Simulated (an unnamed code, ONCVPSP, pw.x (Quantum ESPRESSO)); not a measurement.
**Equation-of-state test of one ONCV potential (Nb)**

```json
{
  "Element": "Nb",
  "Generator": "ONCVPSP 4.0.1.1 (patched build)",
  "Type": "optimised norm-conserving Vanderbilt (ONCV)",
  "Functional": "LDA (Perdew-Wang 92)",
  "Relativity": "scalar-relativistic",
  "Frozen core": "[Ar] 3d10 4s2",
  "Valence charge": "11",
  "Reference configuration": "4p6 4d4 5s1",
  "Partial waves": "5s: rc 3.20 bohr, ncon 4, nbas 7, qcut 2.2 1/bohr, 3 projectors, debl 2.7 Ha; 4p: rc 2.10 bohr, ncon 4, nbas 8, qcut 5.5 1/bohr, 2 projectors, debl 1.1 Ha; 4d: rc 1.90 bohr, ncon 4, nbas 9, qcut 5.7 1/bohr, 2 projectors, debl 0.5 Ha",
  "Local potential": "polynomial inside 1.30 bohr (lpopt 5, dvloc0 1 Ha)",
  "Core correction": "polynomial model core, fcfact 0.6"
}
```

In the p channel the program set the typed energies aside and used -1.272, 0.250 Ha.

Atomic tests: cutoffs needed: 14 Ha and 24 Ha (the cutoffs (Ha) at which the residual kinetic energy of the hardest occupied pseudo-wave falls to 1 and 0.1 mHa per electron); ghost test: no bound ghost flagged; GHOST(+) flagged for s at 20.9 eV; configuration tests: 2 of 4 tests not solved or not reliable.

Crystal test: fcc Nb in pw.x 7.5, no spin, 14³ k-points, Fermi–Dirac smearing 0.01 Ry, cutoffs 60/240 Ry. The reference is all-electron LAPW (unnamed code) with the same functional, mesh and smearing; V0 and B0 come from Birch–Murnaghan fits to the pressures at five volumes. Errors are pseudo minus all-electron; Δ is the rms difference of the E(V) curves that follow from these fits, minima aligned, over ±6 % about the mean V0. Mesh and smearing are coarse, so the numbers serve the comparison and aren't converged zero-temperature values; the lattice is a test structure that the element need not adopt.

```json
{"V (Å³/atom)": "16.812", "P all-electron (GPa)": "10.89", "P pseudo (GPa)": "10.50"}
{"V (Å³/atom)": "17.255", "P all-electron (GPa)": "5.41", "P pseudo (GPa)": "5.08"}
{"V (Å³/atom)": "17.697", "P all-electron (GPa)": "0.54", "P pseudo (GPa)": "0.26"}
{"V (Å³/atom)": "18.139", "P all-electron (GPa)": "-3.80", "P pseudo (GPa)": "-4.03"}
{"V (Å³/atom)": "18.582", "P all-electron (GPa)": "-7.66", "P pseudo (GPa)": "-7.85"}
```

All-electron: a0 = 4.141 Å (V0 = 17.75 Å³/atom), B0 = 181.7 GPa.

Pseudopotential: mean pressure error (GPa): -0.28; a0 (Å): 4.139; a0 error (%): -0.05; B0 error (%): -0.5; Δ (meV/atom): 1.1. The largest radius (3.20 bohr) exceeds half the bond length (2.76 bohr), so the spheres overlap, which is one possible source of error among others. The generator flags a localised state at positive energy (s at 21 eV). Atomic configuration tests: 2 of 4 tests not solved or not reliable.

**Question.** At the middle volume, how do free energy and pressure move when the wave cutoff is lowered (ecutrho kept at four times it)?

**Answer.**

```json
{"cutoff (Ry)": "27", "shift of F (meV/atom)": "+52.1", "shift of P (GPa)": "-5.12"}
{"cutoff (Ry)": "36", "shift of F (meV/atom)": "+5.8", "shift of P (GPa)": "+0.22"}
{"cutoff (Ry)": "48", "shift of F (meV/atom)": "+2.5", "shift of P (GPa)": "-0.14"}
```

The run at the middle volume (104 k-points, 9 iterations) took about 12 s on one core of a shared host (Intel(R) Xeon(R) 6975P-C, 192 threads, 378 GiB, load 94).
